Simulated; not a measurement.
input.yaml

```yaml
crystal:
  lattice:
    - [1.7798595285, 0.0, 0.0]
    - [-0.8899297642, 1.5414035668, 0.0]
    - [0.0, 0.0, 14.2582607844]
  atoms:
    - { symbol: C, position: [0.0, 0.0, 0.0] }
    - { symbol: C, position: [1.0, 1.0, 0.5] }
    - { symbol: C, position: [0.3333333333, 0.6666666667, 0.25] }
    - { symbol: C, position: [0.6666666667, 0.3333333333, 0.75] }
hamiltonian:
  xc: r2scan
  pseudopotentials:
    kind: paw
    paw:
      C: "pseudopotentials/C.paw"
basis:
  ecutwfc: 500
  fft_grid_basis: typed
kpoints:
  mp_grid: { grid: [23, 23, 3], shift: [0, 0, 0] }
magnetization:
  spin_polarized: false
scf:
  occupations: { method: fermi_dirac, width: 0.1 }
  lower_state_search: "off"
output:
  stress: true
```

Output

```
Engine: dft, x86_64-unknown-linux-gnu
Pseudopotentials: kind: paw
Pseudopotential: C, paw, valence charge 4, recommended cutoff 500 eV (meta_gga) 
Functional definition: r2SCAN
  parameter k0 = 0.174
  parameter k1 = 0.065
  parameter a1 = 4.9479
  exchange = r2scan_x(k0 = k0, k1 = k1, a1 = a1)
  correlation = r2scan_c
Crystal: 4 atoms, lattice volume = 39.117 Å³
Basis set: ecut = 500 eV, 1017 PW (Γ), exchange–correlation on 60×60×432 points (64 copies of the dense FFT grid, shifted against one another)
Bands: 12, of which v1, the nominal top of the filled ones, is band 8 counted from 1 (7 counted from 0)
Symmetry: 24 space group operations
Space group: P63/mmc (ITA 194), of the structure as read, at distance tolerance 3.4e-5 Å
k-points: 112 of 1587
Non-local potential: C, projectors of the file, l = 0: 2, l = 1: 2, l = 2: 1
PAW form: soft (Blöchl's): semilocal exchange-correlation on the pseudo side does not see the compensation charge
PAW frozen core: C, regenerated for the run's functional (the file was generated under x = pbe(κ = 0.804, μ = 0.2195149727645171), c = pbe(β = 0.06672455060314922))
PAW one-centre angular grid: C, 302 points (default); XC on 239 of its mesh's 2573 points in the sphere
Initial density: superposition of atomic densities (neutral atoms: chi_scale 0, normalization atom), corrected by the library's trained network
Initial wavefunctions: pseudopotential atomic-orbital guess
Functional: x = r2scan, c = r2scan; τ floored in thin density (d = 2e-4 eV/Å³)
SCF iter   1: F=-989.870627 eV  HF=-989.849229 eV  |F-HF|=2.14e-2  |Δ(HF+E_count)|=         —  Δρ=1.12e-2  dr2=2.80e-2  dr2_τ=1.11e-1  ethr=1.77e-3  ⟨swp⟩=4.7  Hψ=16867  notcnv=0  defer=2
automatic band count: the SCF goes on with 16 bands, as 12 were too few: the levels above may hold too much charge
SCF iter   2: F=-989.872638 eV  HF=-989.871418 eV  |F-HF|=1.22e-3  |Δ(HF+E_count)|=   2.22e-2  Δρ=6.94e-3  dr2=1.06e-2  dr2_τ=3.21e-4  ethr=1.75e-4  ⟨swp⟩=2.6  Hψ=4114  notcnv=0  defer=151
SCF iter   3: F=-989.873393 eV  HF=-989.873296 eV  |F-HF|=9.74e-5  |Δ(HF+E_count)|=   1.88e-3  Δρ=8.88e-4  dr2=1.81e-4  dr2_τ=2.04e-5  ethr=6.60e-5  ⟨swp⟩=2.4  Hψ=2837  notcnv=0  defer=151
SCF iter   4: F=-989.873438 eV  HF=-989.873392 eV  |F-HF|=4.63e-5  |Δ(HF+E_count)|=   9.65e-5  Δρ=3.65e-4  dr2=4.44e-5  dr2_τ=1.52e-6  ethr=1.13e-6  ⟨swp⟩=2.3  Hψ=2908  notcnv=0  defer=151
SCF iter   5: F=-989.873449 eV  HF=-989.873449 eV  |F-HF|=3.54e-7  |Δ(HF+E_count)|=   5.72e-5  Δρ=5.05e-5  dr2=1.82e-6  dr2_τ=1.38e-7  ethr=2.78e-7  ⟨swp⟩=2.3  Hψ=2507  notcnv=0  defer=151
SCF iter   6: F=-989.873449 eV  HF=-989.873449 eV  |F-HF|=7.12e-8  |Δ(HF+E_count)|=   2.40e-7  Δρ=4.49e-5  dr2=4.64e-7  dr2_τ=4.26e-8  ethr=1.13e-8  ⟨swp⟩=2.5  Hψ=2486  notcnv=0  defer=151
SCF iter   7: F=-989.873449 eV  HF=-989.873449 eV  |F-HF|=7.94e-8  |Δ(HF+E_count)|=   1.73e-7  Δρ=2.41e-5  dr2=8.84e-8  dr2_τ=9.15e-9  ethr=6.25e-10  ⟨swp⟩=3.0  Hψ=5403  notcnv=0
SCF 1 converged in 7 iterations: F = -989.873449 eV  dr2 = 8.84e-8
SCF converged after 7 iterations
Free energy (F): -989.873449 eV
Harris-Foulkes:  -989.873449 eV  (|F-HF|=7.94e-8)
Internal energy: -989.836957 eV  (E = F + TS)
E sigma→0 (E₀):  -989.855203 eV
Entropy (-TS):   -0.036492 eV (-9.123 meV/atom)
Fermi energy:    6.440519 eV
--- Per-component energies (eV) ---
  E_band       = -39.125236
  E_kinetic    = 328.303598
  E_local      = -547.234787  (includes V_loc(G=0)·N_el)
  E_nonlocal   = 107.339919
  E_hartree    = 164.657360
  E_xc         = -181.205314
  E_vxc        = -252.428075  (∫ρ·V_xc dr)
  E_paw        = -397.735790  (= ΣΔE_a)
  E_vpaw       = -19.330312  (= ΣTr[D̂ρ^β])
  E_aug_tail   = 0.000008  (compensation charges beyond the density's cutoff)
  E_vtau       = 14.909779  (kinetic-family band-sum trace: ∫τ·v_τ [+ j·A + Jᵃ·Aᵃ] dr)
  E_ewald      = -463.862857
  E_core_change = -0.099095  (= ΣΔE_core)
  E_smearing   = -0.036492  (= −TS)
  E_closure    = 0.000000  (closes the sum)
  Σ components = -989.873449   (vs F -989.873449, Δ=0.00e0)
--- Stress (GPa, compression-positive) ---
      -11.666668      -0.000000       0.000000
       -0.000000     -11.666668      -0.000000
        0.000000      -0.000000      -1.741192
  P = ⅓ Tr σ = -8.3582 GPa (-83.582 kbar)
```

Command:

```sh
dft run input.yaml --threads 1 --pin off --max-ram 3584MiB --backend cpu --events-out ev --progress --plain --runs-dir out
```

On 1 thread of Intel(R) Xeon(R) Platinum 8259CL CPU @ 2.50GHz (Skylake/Cascade Lake) (shared host) this took about 11 s of wall time and 11 s of CPU time.
